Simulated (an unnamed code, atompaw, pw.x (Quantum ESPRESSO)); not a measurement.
**From atom to crystal: PAW (atompaw) potential for lithium (Li)**

Li (Z = 3), PAW, made with atompaw 4.2.0.5 (LDA (PW92), scalar-relativistic). Core none, reference 1s2 2s1 2p0. Waves: 1s (bound): rc 0.70 bohr; 2s (bound): rc 3.00 bohr; 2p (bound, empty): rc 3.00 bohr; 2p channel at 1.95 Ry: rc 3.00 bohr; 3d channel at -0.05 Ry: rc 3.00 bohr. Local part: bessel scheme, radius 2.10 bohr. Core correction: none. Augmentation charge: besselshape compensation charge, radius 2.85 bohr; PAW radius 3.00 bohr; waves and projectors: custom rrkj vanderbiltortho.

Crystal test: bcc Li in pw.x 7.5, no spin, 14³ k-points, Fermi–Dirac smearing 0.01 Ry, cutoffs 145/900 Ry. The reference is all-electron LAPW (unnamed code) with the same functional, mesh and smearing; V0 and B0 come from Birch–Murnaghan fits to the pressures at five volumes. Errors are pseudo minus all-electron; Δ is the rms difference of the E(V) curves that follow from these fits, minima aligned, over ±6 % about the mean V0. Mesh and smearing are coarse, so the numbers serve the comparison and aren't converged zero-temperature values; the lattice is a test structure that the element need not adopt.

All-electron: a0 = 3.366 Å (V0 = 19.06 Å³/atom), B0 = 15.0 GPa.

How far does the potential miss the all-electron equation of state?

mean pressure error (GPa): -0.23; a0 (Å): 3.348; a0 error (%): -0.51; B0 error (%): +2.4; Δ (meV/atom): 1.0. The largest radius (3.00 bohr) exceeds half the bond length (2.76 bohr), so the spheres overlap, which is one possible source of error among others. This is a poor potential for the solid.

```csv
V (Å³/atom),P all-electron (GPa),P pseudo (GPa)
18.133,0.82,0.56
18.610,0.38,0.14
19.087,-0.02,-0.25
19.564,-0.37,-0.59
20.041,-0.69,-0.90
```

At the middle volume, how do free energy and pressure move when the wave cutoff is lowered (ecutrho held at 900 Ry)?

| cutoff (Ry) | shift of F (meV/atom) | shift of P (GPa) |
| --- | --- | --- |
| 65 | +753.8 | -22.85 |
| 87 | +101.1 | -4.98 |
| 116 | +2.0 | -0.21 |

The run at the middle volume (104 k-points, 6 iterations) took about 29 s on one core of a shared host (Intel(R) Xeon(R) 6975P-C, 64 threads, 496 GiB, load 35).
